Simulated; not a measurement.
Level of theory: DFT PBE, scalar-relativistic, plane waves, PAW. All cells share a 420 eV cutoff and Γ-centred k meshes spaced at most about 0.3 Å⁻¹ (about 0.25 or finer for metals, 2π included). No spin polarisation.

Temperature and zero-point effects are left out.

Two forms of MgZrH₄ were relaxed alike.

1.

```
CELL_PARAMETERS angstrom
3.34626 0.00000 0.00000
-1.67313 2.89794 0.00000
0.00000 0.00000 5.88897
ATOMIC_POSITIONS crystal
Mg 0.00000 0.00000 0.26249
Zr 0.66667 0.33333 0.72822
H 0.00000 0.00000 0.58920
H 0.33333 0.66667 0.81321
H 0.66667 0.33333 0.37682
H 0.00000 0.00000 0.92659
```

2.

```
CELL_PARAMETERS angstrom
3.27167 0.00000 0.00000
0.00000 3.27167 0.00000
0.00000 0.00000 5.79115
ATOMIC_POSITIONS crystal
Mg 0.00000 0.00000 0.00000
Zr 0.50000 0.50000 0.50000
H 0.00000 0.00000 0.64476
H 0.50000 0.00000 0.00000
H 0.00000 0.50000 0.00000
H 0.00000 0.00000 0.35524
```

Question: Which form is favoured at zero pressure, and by what margin per atom?

Answer: Cell 1 is lower, by 0.49 eV/atom. Cell 1 has space group P3m1 (No. 156), 9.5 Å³/atom and no gap on its mesh; cell 2 has space group P4/mmm (No. 123), 10.3 Å³/atom and no gap. Counting H atoms around Mg and Zr (those within 1.25 times the shortest such distance or 1.15 times the sum of covalent radii), cell 1 has Mg 5, Zr 10 and cell 2 has Mg 4, Zr 8. The denser one is the lower, and pressure would at first widen the difference. In cell 1, Mg has 5 H at 1.92–2.05 Å, 3 H at 3.28 Å, 6 Mg at 3.35 Å and 3 Zr at 3.35 Å; Zr has 7 H at 2.00–2.10 Å, 3 H at 2.26 Å, 6 Zr at 3.35 Å and 3 Mg at 3.35 Å; H on its first site has 1 Mg at 1.92 Å, 1 H at 1.99 Å, 3 Zr at 2.10 Å and 6 H at 2.30–2.34 Å; 3 more sites not described. In cell 2, Mg is surrounded by 4 H at 1.64 Å and 2 H at 2.06 Å; Zr is surrounded by 8 H at 2.46 Å; H on a site of symmetry 4mm is surrounded by 1 H at 1.68 Å, 1 Mg at 2.06 Å and 4 Zr at 2.46 Å; 1 more site not described. Both come from invented guesses. The lowest form computed isn't among them: it has space group P4/mmm (No. 123), 8.9 Å³/atom and lies 179 meV/atom below the best shown.

With hydrogen, zero-point motion can shift such differences by 10 meV/atom or more. Cells relaxed within their symmetry can be saddle points. Some structure types and database cells were kept out of the candidates from the start, so a known form may be missing.
